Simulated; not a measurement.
## Calculated with an electronic-structure code: Eu₂Zn₂Si, single run

The input file (plane waves):

```yaml
crystal:
  lattice:
    - [2.148047, 3.711476, 0.000681]
    - [-2.151901, 3.713701, -0.010539]
    - [0.02247, -0.011399, 8.608757]
  atoms:
    - { symbol: Zn, position: [0.337464, 0.345732, 0.256134] }
    - { symbol: Zn, position: [0.679913, 0.649207, 0.754566] }
    - { symbol: Si, position: [0.3479, 0.315375, 0.736366] }
    - { symbol: Eu, position: [0.998827, 0.963454, 0.012523], spin: 6.8 }
    - { symbol: Eu, position: [0.000329, 0.00449, 0.511182], spin: 6.8 }
kpoints:
  mp_grid: { grid: [5, 5, 2], shift: [0.5, 0.5, 0.0] }
magnetization:
  spin_polarized: true
scf:
  occupations: { method: methfessel_paxton, width: 0.1 }
hamiltonian:
  pseudopotentials: { kind: paw }
  xc: pbe
basis:
  ecutwfc: 420
output:
  forces: true
  stress: true
  eigenvalues: true
```

Launch command:

```bash
dft run input.yaml --threads 1 --pin off --max-ram 2560MiB --backend cpu --events-out ev --progress --plain --runs-dir out
```

Origin of the cell: a cell with a point defect, so it need not be a known compound.

Output (shortened):

```
Pseudopotentials: kind: paw
Pseudopotential: Zn, paw, valence charge 12, recommended cutoff 420 eV (normal), Zn.paw
Pseudopotential: Si, paw, valence charge 4, recommended cutoff 420 eV (normal), Si.paw
Pseudopotential: Eu, paw, valence charge 17, recommended cutoff 420 eV (normal), Eu.paw
Functional definition: PBE
  exchange = pbe_x(kappa = kappa, mu = beta*pi^2/3)
  correlation = pbe_c(beta = beta)
Crystal: 5 atoms, lattice volume = 137.428 Å³
Basis set: ecut = 420 eV, 2655 PW (Γ), exchange–correlation on 60×60×120 points (8 copies of the dense FFT grid, shifted against one another)
Bands: 46, of which v1, the nominal top of the filled ones, is band 31 counted from 1 (30 counted from 0)
Symmetry: 1 space group operations
Space group: P1 (ITA 1), of the structure as read, at distance tolerance 5.2e-5 Å
[… 9 lines left out …]
Initial density: superposition of atomic densities (chi_scale 0.1, normalization cell)
Starting moments: Σ|m| = 13.6 μB on 2 of 5 sites
Functional: x = pbe(κ = 0.804, μ = 0.219515), c = pbe(β = 0.066725)
SCF iter   1: F=—  HF=-24807.437678 eV  Δρ=3.98e-2  dr2=5.60e0  dr2_m=7.66e-1  M=14.073 μB ∫|m|=14.107 μB
SCF iter   2: F=—  HF=-24807.502861 eV  Δρ=2.35e-2  dr2=2.75e0  dr2_m=3.19e-1  M=14.113 μB ∫|m|=14.152 μB  defer=139
SCF iter   3: F=—  HF=-24807.896626 eV  Δρ=1.39e-2  dr2=9.75e-1  dr2_m=7.96e-2  M=14.281 μB ∫|m|=14.341 μB  defer=140
SCF iter   4: F=—  HF=-24808.195905 eV  Δρ=6.56e-3  dr2=1.91e-1  dr2_m=8.67e-3  M=14.431 μB ∫|m|=14.528 μB  defer=139
SCF iter   5: F=—  HF=-24808.320888 eV  Δρ=2.47e-3  dr2=3.79e-2  dr2_m=2.17e-3  M=14.520 μB ∫|m|=14.635 μB  defer=159
SCF iter   6: F=—  HF=-24808.324025 eV  Δρ=1.18e-3  dr2=9.23e-3  dr2_m=8.52e-5  M=14.571 μB ∫|m|=14.692 μB  defer=159
SCF iter   7: F=—  HF=-24808.324718 eV  Δρ=9.64e-4  dr2=4.27e-3  dr2_m=3.21e-5  M=14.576 μB ∫|m|=14.697 μB  defer=158
SCF iter   8: F=—  HF=-24808.323376 eV  Δρ=5.02e-4  dr2=9.03e-4  dr2_m=4.78e-5  M=14.579 μB ∫|m|=14.700 μB  defer=160
SCF iter   9: F=—  HF=-24832.227343 eV  Δρ=5.20e-1  dr2=1.60e0  dr2_m=3.16e2  M=0.747 μB ∫|m|=13.658 μB  defer=159
SCF iter  10: F=—  HF=-24810.786090 eV  Δρ=8.12e-2  dr2=5.95e0  dr2_m=2.51e0  M=0.104 μB ∫|m|=14.349 μB  defer=241
[… 8 lines left out …]
SCF iter  19: F=—  HF=-24808.311227 eV  Δρ=1.36e-3  dr2=2.53e-3  dr2_m=5.98e-4  M=14.618 μB ∫|m|=14.743 μB  defer=129
SCF iter  20: F=—  HF=-24808.314092 eV  S|Δr|=    0.00e0  Δρ=4.85e-3  dr2=3.16e-2  dr2_m=7.47e-3  M=14.572 μB ∫|m|=14.697 μB  defer=129  recentre
SCF iter  21: F=—  HF=-24808.311082 eV  S|Δr|=    0.00e0  Δρ=5.21e-4  dr2=5.15e-4  dr2_m=8.97e-5  M=14.613 μB ∫|m|=14.738 μB  defer=127
SCF iter  22: F=—  HF=-24808.311074 eV  S|Δr|=    0.00e0  Δρ=2.61e-4  dr2=1.36e-4  dr2_m=2.51e-5  M=14.613 μB ∫|m|=14.739 μB  defer=128
SCF iter  23: F=—  HF=-24808.311096 eV  S|Δr|=    0.00e0  Δρ=1.21e-4  dr2=2.17e-5  dr2_m=6.22e-6  M=14.614 μB ∫|m|=14.741 μB  defer=128
SCF iter  24: F=—  HF=-24808.311107 eV  S|Δr|=    0.00e0  Δρ=4.63e-5  dr2=6.00e-6  dr2_m=9.61e-7  M=14.615 μB ∫|m|=14.743 μB  defer=129
SCF iter  25: F=—  HF=-24808.311113 eV  S|Δr|=    0.00e0  Δρ=3.97e-5  dr2=2.26e-6  dr2_m=5.30e-7  M=14.618 μB ∫|m|=14.746 μB  defer=129
SCF iter  26: F=—  HF=-24808.311113 eV  S|Δr|=    0.00e0  Δρ=3.05e-5  dr2=1.19e-6  dr2_m=3.28e-7  M=14.618 μB ∫|m|=14.747 μB  defer=129
SCF iter  27: F=—  HF=-24808.311113 eV  S|Δr|=    0.00e0  Δρ=7.90e-6  dr2=1.15e-7  dr2_m=2.11e-8  M=14.618 μB ∫|m|=14.747 μB  defer=129
SCF iter  28: F=-24808.311113 eV  HF=-24808.311113 eV  S|Δr|=    0.00e0  Δρ=1.97e-6  dr2=1.05e-8  dr2_m=1.14e-9  M=14.618 μB ∫|m|=14.747 μB
SCF 1 converged in 28 iterations: F = -24808.311113 eV  dr2 = 1.05e-8
this state was not tested for a lower state beside it, because cold or Methfessel-Paxton smearing, or corrected tetrahedra, fill the levels in a way that the test cannot read (fill_not_monotonic; see scf.lower_state_search)
SCF converged after 28 iterations
Magnetization: 14.6182 μB (38.3091 up, 23.6909 down)
Absolute magnetization: 14.7523 μB (∫|ρ↑−ρ↓|, with the PAW one-centre terms)
Spin contamination: 0.0424 ħ² per cell (⟨S²⟩ above its minimum at these occupations)
Per-site moments (μB) at R_I (Å): [(0.070970, 1.288727), (0.025397, 1.021582), (-0.039620, 1.021582), (6.851140, 1.288727), (6.801280, 1.279484)]
Free energy (F): -24808.311113 eV
Harris-Foulkes:  -24808.311113 eV  (|F-HF|=6.41e-9)
Internal energy: -24808.314212 eV  (E = F + TS)
E sigma→0 (E₀):  -24808.311888 eV
Entropy (-TS):   0.003099 eV (0.620 meV/atom)
Fermi energy:    8.604693 eV
--- Per-component energies (eV) ---
  E_band       = -40.786998
  E_kinetic    = 1004.209434
  E_local      = -8003.535398  (includes V_loc(G=0)·N_el)
  E_nonlocal   = 2184.641654
  E_hartree    = 3275.967140
  E_xc         = -685.032246
  E_vxc        = -557.244496  (∫ρ·V_xc dr)
  E_paw        = -16932.042734  (= ΣΔE_a)
  E_vpaw       = -1220.791737  (= ΣTr[D̂ρ^β])
  E_aug_tail   = -0.000708  (compensation charges beyond the density's cutoff)
  E_ewald      = -5652.521355
  E_smearing   = 0.003099  (= −TS)
  Σ components = -24808.311113   (vs F -24808.311113, Δ=0.00e0)
--- Forces (eV/Å), atoms counted from 1 ---
  atom   1  Zn     0.109194    -0.183283     0.131300
  atom   2  Zn    -0.047932    -0.023724     0.083842
  atom   3  Si    -0.114146    -0.040036     0.374868
  atom   4  Eu    -0.117780     0.293740    -0.335595
  atom   5  Eu     0.170665    -0.046701    -0.254427
  max |Σ_I F_I| component: 1.14e-5 eV/Å
--- Stress (GPa, compression-positive) ---
       -1.897113      -0.061522      -0.367180
       -0.061522      -2.248626       0.432034
       -0.367180       0.432034      -1.824014
  P = ⅓ Tr σ = -1.9899 GPa (-19.899 kbar)
```

Caveats: f shells without a U or exact exchange are poorly placed; no spin-orbit coupling, though heavy elements are present; one start, so the magnetic state may not be the lowest; the k mesh is coarse if the cell is a metal.

It ran for 89 s on 1 thread of Intel(R) Xeon(R) Platinum 8259CL CPU @ 2.50GHz (Skylake/Cascade Lake), on a shared host, peak memory 0.77 GiB, from the program's own first density.
